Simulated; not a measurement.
Trial structure of LaB4, not yet relaxed:

```cif
data_structure
_symmetry_space_group_name_H-M 'P4/mmm'
_symmetry_Int_Tables_number 123
_cell_length_a 3.4989
_cell_length_b 3.4989
_cell_length_c 4.5360
_cell_angle_alpha 90.000
_cell_angle_beta 90.000
_cell_angle_gamma 90.000
_cell_volume 55.53
loop_
_atom_site_label
_atom_site_type_symbol
_atom_site_symmetry_multiplicity
_atom_site_Wyckoff_symbol
_atom_site_fract_x
_atom_site_fract_y
_atom_site_fract_z
_atom_site_occupancy
La1 La 1 c 0.50000 0.50000 0.00000 1
B1 B 4 o 0.19156 0.50000 0.50000 1
```

All numbers below come from an electronic-structure code, DFT PBE, scalar-relativistic, plane waves, PAW. Plane waves to 420 eV, a k mesh through Γ of 6×6×4 on the computed 5-atom cell and Gaussian smearing (0.10 eV); no spin polarisation.

Formation energies are uncorrected and refer to the elements' standard structures at the same level.

Q: What does a single point on this coarse mesh give?

A: The pressure is 77.3 GPa (the mean over three directions, positive in compression), the largest force is 2.93 eV/Å, and the energy is +1.59 eV/atom against the elements. The shortest distance is 1.34 Å.

Q: How much does it gain on relaxing, and where does it end?

A: Relaxing gains about 1.2 eV/atom (the start's value is from the coarse mesh, so the gain is rough) in 16 ionic steps and ends at +0.42 eV/atom on the finer mesh. The symmetry stays P4/mmm (No. 123). The volume per atom grows by 50.4 %, from 11.1 to 16.7 Å³. The shortest distance goes from 1.34 Å (B–B) to 1.61 Å (B–B). The ratio c/a of the conventional cell changes by a factor of 0.88. Conventional cell: a = 4.179 Å, c = 4.780 Å. Around La lie 8 B at 2.71 Å; B has 1 B at 1.61 Å, 2 B at 1.82 Å, 1 B at 2.57 Å and 2 La at 2.71 Å.

The last run used a 10×10×8 mesh (in the run's order of axes) for its 5-atom cell and Gaussian smearing of 0.10 eV. The cell is a metal run without spin; a magnetic state may lie lower. The relaxation can't lower the symmetry of the start. Symmetry constrained the relaxation, so the result can be a saddle point.

Wall-clock times with 5 atoms in the input, where recorded: PBE single point, 1.7 s; PBE cell relaxation (2 runs), 21 to 48 s each. They ran on one thread of Intel Xeon at 2.7 GHz. Launch command: `dft run input.yaml --threads 1 --pin off --max-ram 2560MiB --backend cpu --events-out ev --progress --plain --runs-dir out`. This isn't a like-for-like benchmark. The hosts were shared, so the times are rough. The program was a development build.
